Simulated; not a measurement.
These are results of DFT PBE, scalar-relativistic, plane waves, PAW, and for the lanthanide a 4f-in-core norm-conserving potential, in the program, not measurements. All cells share a 690 eV cutoff and Γ-centred k meshes spaced about 0.3 Å⁻¹ or finer (0.25 for metals, 2π included). No spin polarisation in the final relaxations.

All energies are static (0 K, no zero-point motion). All come from trial cells, and lower structures may exist.

Problem. Order these relaxed structures of TbSi₃W₂ by energy, lowest first, with the energy over the lowest of them.
A.

```cif
data_structure
_symmetry_space_group_name_H-M 'P6/mmm'
_symmetry_Int_Tables_number 191
_cell_length_a 5.3263
_cell_length_b 5.3263
_cell_length_c 4.1220
_cell_angle_alpha 90.000
_cell_angle_beta 90.000
_cell_angle_gamma 120.000
_cell_volume 101.27
loop_
_atom_site_label
_atom_site_type_symbol
_atom_site_symmetry_multiplicity
_atom_site_Wyckoff_symbol
_atom_site_fract_x
_atom_site_fract_y
_atom_site_fract_z
_atom_site_occupancy
Tb1 Tb 1 a 0.00000 0.00000 0.00000 1
Si1 Si 3 g 0.50000 0.50000 0.50000 1
W1 W 2 c 0.33333 0.66667 0.00000 1
```

B.

```cif
data_structure
_symmetry_space_group_name_H-M 'P-3m1'
_symmetry_Int_Tables_number 164
_cell_length_a 4.2526
_cell_length_b 4.2526
_cell_length_c 6.7378
_cell_angle_alpha 90.000
_cell_angle_beta 90.000
_cell_angle_gamma 120.000
_cell_volume 105.52
loop_
_atom_site_label
_atom_site_type_symbol
_atom_site_symmetry_multiplicity
_atom_site_Wyckoff_symbol
_atom_site_fract_x
_atom_site_fract_y
_atom_site_fract_z
_atom_site_occupancy
Tb1 Tb 1 b 0.00000 0.00000 0.50000 1
Si1 Si 2 d 0.33333 0.66667 0.25394 1
Si2 Si 1 a 0.00000 0.00000 0.00000 1
W1 W 2 d 0.33333 0.66667 0.87826 1
```

C.

```cif
data_structure
_symmetry_space_group_name_H-M 'Cmmm'
_symmetry_Int_Tables_number 65
_cell_length_a 5.3011
_cell_length_b 9.1587
_cell_length_c 4.2144
_cell_angle_alpha 90.000
_cell_angle_beta 90.000
_cell_angle_gamma 90.000
_cell_volume 204.61
loop_
_atom_site_label
_atom_site_type_symbol
_atom_site_symmetry_multiplicity
_atom_site_Wyckoff_symbol
_atom_site_fract_x
_atom_site_fract_y
_atom_site_fract_z
_atom_site_occupancy
Tb1 Tb 2 a 0.00000 0.00000 0.00000 1
Si1 Si 4 i 0.50000 0.83020 0.00000 1
Si2 Si 2 c 0.50000 0.00000 0.50000 1
W1 W 4 f 0.25000 0.75000 0.50000 1
```

Solution. B (0 meV/atom), C (21 meV/atom), A (67 meV/atom). Forms: B P-3m1; C Cmmm; A P6/mmm. Counting Si atoms around Tb and W (those within 1.25 times the shortest such distance or 1.15 times the sum of covalent radii, 1.27 where that leaves under three; a plus sign parts nearer from farther groups): B has Tb 6+2, W 7; C has Tb 6+4, W 6; A has Tb 12, W 6.

These runs have no spin–orbit coupling, which can matter for W. The P-3m1 cell has imaginary phonons, to 106i cm⁻¹, and moving its atoms led to a cell 14 meV/atom lower. Without a clear test, and held by symmetry: Cmmm and P6/mmm. Some candidate types were left out of the draw beforehand, so a known form may be missing.

The lanthanide is trivalent by construction, without f bands, f moments or other valences.

Timing: 6 of the runs behind this (inputs of 6 atoms; 1 unconverged or failed) lasted 42 s to 2.5 min of wall time each (median 57 s), on one thread of Arm Neoverse V2. Launch command: `dft run input.yaml --threads 1 --pin off --max-ram 2816MiB --backend cpu --events-out ev --progress --plain --runs-dir out`. The hosts were shared with other jobs. The program was a development build.
